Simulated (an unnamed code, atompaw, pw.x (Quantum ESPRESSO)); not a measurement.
# From atom to crystal: PAW (atompaw) potential for molybdenum (Mo)

```
Element                 : molybdenum
Generator               : atompaw 4.2.0.5
Type                    : PAW
Functional              : PBE
Relativity              : scalar-relativistic
Frozen core             : [Kr]
Valence charge          : 6
Reference configuration : 4d5 5s1 5p0
Partial waves           : 5s (bound): rc 3.00 bohr; 5s channel at 1 Ry: rc 3.00 bohr; 5p (bound, empty): rc 3.00 bohr; 5p channel at 0.4 Ry: rc 3.00 bohr; 4d (bound): rc 2.30 bohr; 4d channel at 3.65 Ry: rc 3.00 bohr
Local potential         : bessel scheme, radius 2.05 bohr
Core correction         : smooth core density matched at 2.35 bohr
Augmentation charge     : besselshape compensation charge, radius 2.85 bohr; PAW radius 3.00 bohr; waves and projectors: custom rrkj gramschmidtortho
```

Crystal test: bcc Mo in pw.x 7.5, no spin, 15³ k-points, Fermi–Dirac smearing 0.01 Ry, cutoffs 40/400 Ry. The reference is all-electron LAPW (unnamed code) with the same functional, mesh and smearing; V0 and B0 come from Birch–Murnaghan fits to the pressures at five volumes. Errors are pseudo minus all-electron; Δ is the rms difference of the E(V) curves that follow from these fits, minima aligned, over ±6 % about the mean V0. Mesh and smearing are coarse, so the numbers serve the comparison and aren't converged zero-temperature values; the lattice is a test structure that the element need not adopt.

All-electron: a0 = 3.162 Å (V0 = 15.80 Å³/atom), B0 = 259.2 GPa.

How far does the potential miss the all-electron equation of state?

mean pressure error (GPa): +3.12; a0 (Å): 3.174; a0 error (%): +0.38; B0 error (%): +0.3; Δ (meV/atom): 10.5. The largest radius (3.00 bohr) exceeds half the bond length (2.59 bohr), so the spheres overlap, which is one possible source of error among others.

| V (Å³/atom) | P all-electron (GPa) | P pseudo (GPa) |
| --- | --- | --- |
| 15.012 | 14.82 | 18.72 |
| 15.407 | 6.93 | 10.37 |
| 15.802 | -0.00 | 3.06 |
| 16.197 | -6.08 | -3.35 |
| 16.592 | -11.41 | -8.94 |

The run at the middle volume (120 k-points, 8 iterations) took about 23 s on one core of a shared host (Intel(R) Xeon(R) Processor @ 2.60GHz, 24 threads, 32 GiB, load 9).
